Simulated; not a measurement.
# NiO: from pressures at one cell to lattice constants

```cif
data_structure
_symmetry_space_group_name_H-M 'Fm-3m'
_symmetry_Int_Tables_number 225
_cell_length_a 4.2170
_cell_length_b 4.2170
_cell_length_c 4.2170
_cell_angle_alpha 90.000
_cell_angle_beta 90.000
_cell_angle_gamma 90.000
_cell_volume 74.99
loop_
_atom_site_label
_atom_site_type_symbol
_atom_site_symmetry_multiplicity
_atom_site_Wyckoff_symbol
_atom_site_fract_x
_atom_site_fract_y
_atom_site_fract_z
_atom_site_occupancy
Ni1 Ni 4 a 0.00000 0.00000 0.00000 1
O1 O 4 b 0.50000 0.00000 0.00000 1
```

The runs use the primitive cell with vectors (0.000, 2.108, 2.108), (2.108, 0.000, 2.108), (2.108, 2.108, 0.000) Å, to which the k mesh refers.

The structure comes from a relaxation in the same program, started in the rocksalt type, and has space group Fm-3m. Whether it is a known phase or the ground state wasn't checked.

Semilocal functionals without U often leave such compounds metallic or with too small a gap, and the real magnetic order may differ.

Other magnetic orders may lie lower; this is the state that the run reached.

All-electron LAPW, scalar-relativistic.

Settings: a Γ-centred 16×16×16 k mesh, Fermi–Dirac smearing of 0.03 eV, basis error target 1 meV/atom, spin-polarised from start moments Ni1 1.5 μB.

With PBE, a Birch–Murnaghan fit over five volumes gives V0 = 9.40 Å³/atom, B0 = 169.2 GPa and B0′ = 3.42. At the listed cell (9.37 Å³/atom) the functionals give these pressures:

```tsv
functional	P (GPa)
PBE	0.42
LDA	-24.77
PBEsol	-11.32
r²SCAN	-4.27
```

(1) Taking the stiffness at this cell, B = B0 + B0′P = 170.7 GPa, to hold for all functionals, estimate each one's zero-pressure volume for this shape.

Answers

(1) Murnaghan's form from the cell, V0 = V (1 − B0′P/B)^(−1/B0′), gives PBEsol 8.83, r²SCAN 9.15 Å³/atom, against 9.40 for PBE; in length, PBEsol -2.1 %, r²SCAN -0.9 % from PBE. Each functional's own stiffness differs, by 20 to 30 % at times, and the shifts of volume are uncertain by as much. LDA lies too far from zero pressure for this estimate.

Cost: 8 timed runs behind this (inputs of 2 atoms) needed 47 s to 2.2 min of wall time each (median 58 s), on one thread (processor not recorded). Launch command of the longest: `dft run input.yaml --threads 1 --pin off --max-ram 3072MiB --backend cpu --events-out ev --progress --plain --runs-dir out`. The program was a development build.
